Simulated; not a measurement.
NiF2:

```xyz
6
Lattice="2.5436 -1.5593 0.0000 2.5436 1.5593 0.0000 -0.0050 0.0000 7.1740" Properties=species:S:1:pos:R:3 pbc="T T T"
Ni    0.0000    0.0000    0.0000
Ni   -0.0025    0.0000    3.5870
F     3.4987    0.0000    1.0363
F     3.4962    0.0000    4.6233
F     1.5859    0.0000    2.5507
F     1.5834    0.0000    6.1377
```

The cell comes from a database or a generator and needn't be the stable form of this composition.

The cell isn't the ideal one: another cell of the same crystal, with 6 atoms.

Program: an electronic-structure code. Alike in all runs: task single point; potentials or basis built-in PAW; cell another cell of the same crystal, with 6 atoms; k mesh 7 × 7 × 3; smearing gaussian 0.05 eV.

Order these runs on this cell by their band gap on the k mesh, lowest first.
A. level PBE+U; spin collinear, ferrimagnetic start; U Ni d U = 7 eV; cutoff (eV) 420
B. level r2SCAN+U; spin collinear, antiferromagnetic start; U Ni d U = 7 eV; cutoff (eV) 500
C. level r2SCAN+U; spin collinear, ferrimagnetic start; U Ni d U = 2 eV; cutoff (eV) 500

C (4.43 eV), A (4.90 eV), B (5.74 eV).

Caveats: the magnetic or orbital state may not be the lowest; odd divisions of the mesh miss points on the zone boundary, where band edges often lie, so the gap on the mesh can be too wide; forces of over 1 eV/Å show positions far from the minimum, so gaps and moduli don't describe the material at rest.

A k mesh can miss the band edges.

Not every run made on this cell is shown here.

Wall time of the runs with 6 atoms in the input: PBE+U single point, 65 s; r2SCAN+U single point (2 runs), 63 s to 1.8 min each. They ran on 2 threads of Intel Xeon at 2.7 GHz. Launch command: `dft run input.yaml --threads 2 --pin off --max-ram 5632MiB --backend cpu --events-out ev --progress --plain --runs-dir out`. The times give a sense of scale, and aren't a controlled comparison. The hosts were shared, so the times are rough. The program was a development build.
